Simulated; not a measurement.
Level of theory: DFT PBE, scalar-relativistic, plane waves, PAW. All cells share a 420 eV cutoff and Γ-centred k meshes spaced about 0.3 Å⁻¹ or finer (0.25 for metals, 2π included). No spin polarisation.

All energies are static (0 K, no zero-point motion).

Two relaxed structures of Be3Te2S:

A.

```yaml
crystal:
  lattice:
    - [3.83834, 0.00000, 0.00000]
    - [-1.91917, 3.32410, 0.00000]
    - [0.00000, 0.00000, 9.36974]
  atoms:
    - { symbol: Be, position: [0.66667, 0.33333, 0.93909] }
    - { symbol: Be, position: [0.00000, 0.00000, 0.22570] }
    - { symbol: Be, position: [0.33333, 0.66667, 0.58295] }
    - { symbol: Te, position: [0.66667, 0.33333, 0.67729] }
    - { symbol: Te, position: [0.33333, 0.66667, 0.32324] }
    - { symbol: S, position: [0.00000, 0.00000, 0.00174] }
```

B.

```yaml
crystal:
  lattice:
    - [3.30649, -5.72762, 0.00000]
    - [3.30649, 5.72762, 0.00000]
    - [-2.17752, 0.00000, 6.23073]
  atoms:
    - { symbol: Be, position: [0.34357, 0.88332, 0.38668] }
    - { symbol: Be, position: [0.88332, 0.34357, 0.88668] }
    - { symbol: Be, position: [0.03571, 0.17173, 0.35204] }
    - { symbol: Be, position: [0.57607, 0.74195, 0.88793] }
    - { symbol: Be, position: [0.17173, 0.03571, 0.85204] }
    - { symbol: Be, position: [0.74195, 0.57607, 0.38793] }
    - { symbol: Te, position: [0.75343, 0.24529, 0.49965] }
    - { symbol: Te, position: [0.24529, 0.75343, 0.99965] }
    - { symbol: Te, position: [0.41437, 0.58553, 0.49943] }
    - { symbol: Te, position: [0.58553, 0.41437, 0.99943] }
    - { symbol: S, position: [0.92219, 0.07683, 0.99927] }
    - { symbol: S, position: [0.07683, 0.92219, 0.49927] }
```

Question: Which is lower in energy, and by how much?

Answer: B is lower, by 42 meV/atom. A has Te and S ordered on zinc blende sites, space group P3m1 (No. 156), 19.9 Å³/atom and a gap of 1.63 eV on its mesh; B has Te and S ordered on zinc blende sites, space group Cc (No. 9), 19.7 Å³/atom and a gap of 2.02 eV. Counting S or Te atoms around Be (for each partner element, those within 1.25 times its shortest distance or 1.15 times the sum of covalent radii, where it is the nearest in units of that sum or under 1.3), A and B both have Be 4. Both come from trial cells of a structure search.

These runs have no spin–orbit coupling, which can matter for Te. Kohn–Sham gaps at this level usually fall short of measured ones. The missing spin–orbit coupling can work the other way here. With atoms moved at random, B came back. A had no clear such test and can be a saddle point.

Cost: of two of the runs behind this (PBE cell relaxation; inputs of 6 to 12 atoms), the shorter took 98 s of wall time and the longer 7.6 min, on one thread of AMD EPYC 7R43 (Zen 3). Launch command: `dft run input.yaml --threads 1 --pin off --max-ram 2560MiB --backend cpu --events-out ev --progress --plain --runs-dir out`. The hosts were shared with other jobs. The program was a development build.
